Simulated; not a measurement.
# LaN (PbO type): other levels of theory at one geometry

One table from this session's results is given with a row withheld; the runs are named, their logs left out.

Program: an electronic-structure code. Level of theory: DFT at several levels, plane waves, PAW. These are calculated values, not measurements.

1 further run of the same task is left out (it didn't finish). Runs told in other sessions of the task aren't counted.

## The system as given

The structure is tetragonal, space group P4/nmm (No. 129). Conventional cell: a = 4.457 Å, b = 4.457 Å, c = 3.771 Å, α = 90.00°, β = 90.00°, γ = 90.00°. Around La (site symmetry 4mm) lie 4 N at 2.43 Å. N (site symmetry -4m2) is surrounded by 4 La at 2.43 Å.

As a file:

```xyz
4
Lattice="4.4572 0.0000 0.0000 0.0000 4.4572 0.0000 0.0000 0.0000 3.7714" Properties=species:S:1:pos:R:3 pbc="T T T"
La    2.2286    0.0000    0.9800
La    0.0000    2.2286    2.7914
N     0.0000    0.0000    0.0000
N     2.2286    2.2286    0.0000
```

An earlier run at PBE left this cell at 18.732 Å³/atom and 0.00 GPa (8×8×10 mesh), gap on the mesh 1.72 eV.

Levels to run: PBE+SOC; r²SCAN; PBEsol; LDA; HSE06. Hardware: 2 threads of Arm Neoverse V2, shared host.

The first run:

File input.yaml:

```yaml
crystal:
  lattice:
    - [4.4572475248, 0.0, 0.0]
    - [0.0, 4.4572475248, 0.0]
    - [0.0, 0.0, 3.7713868758]
  atoms:
    - { symbol: La, position: [0.5, 0.0, 0.2598469653] }
    - { symbol: La, position: [0.0, 0.5, 0.7401530347] }
    - { symbol: "N", position: [0.0, 0.0, 0.0] }
    - { symbol: "N", position: [0.5, 0.5, 0.0] }
basis:
  ecutwfc: 420
  ecutrho_ratio: 4
kpoints:
  mp_grid: { grid: [8, 8, 10] }
hamiltonian:
  xc: pbe
scf:
  occupations: { method: gaussian, width: 0.05 }
output:
  forces: true
  stress: true
  eigenvalues: true
  populations: true
  hubbard: { sites: [{ species: La, l: f }] }
  dos: { projected: true, de: 0.02 }
  write_density: true
  write_potential: true
  elf: true
  volumetric_format: npy
magnetization:
  noncollinear: true
  spin_orbit: true
```

Launch:

```console
dft run input.yaml --threads 2 --pin off --max-ram 2662MiB --backend cpu --events-out ev --progress --plain --runs-dir out
```

Among the steps run: PBE+SOC; r²SCAN; PBEsol; LDA; HSE06.

One table of the session follows, with a row left open; its other results are not shown here.

```
  level  gap on the mesh (eV)  pressure (GPa)
    PBE                  1.72             0.0
    LDA                  1.61            -6.6
 PBEsol                  1.64            -4.1
PBE+SOC                  1.72             0.0
 r²SCAN                     ?               ?
  HSE06                  2.47            -2.0
```

**Question.** Estimate the row for r²SCAN.

**Answer.** gap on the mesh (eV): 2.04; pressure (GPa): -0.9. In the column «gap on the mesh (eV)» it lies between PBE+SOC (1.72) and HSE06 (2.47).

The pressure runs from -6.6 GPa (LDA) to 0.0 GPa (PBE); a negative pressure means that level wants a smaller cell, a positive one a larger cell. The gap is widest with HSE06 (2.47 eV) and narrowest with LDA (1.61 eV). Total energies of different levels have different zeros and can't be compared.

Caveats from the session: Warnings in the runs' records: stress exchange threshold loose, stress scf threshold loose.

Wall time of the runs with 4 atoms in the input: PBEsol single point, 4.3 s; LDA single point, 4.7 s; r2SCAN single point, 12 s; PBE single point, 24 s; HSE06 single point, 27 s; PBE single point with spin-orbit coupling, 42 s. They ran on 2 threads of Arm Neoverse V2. The times give a sense of scale, and aren't a controlled comparison. The machines were shared, and the program was a development build.
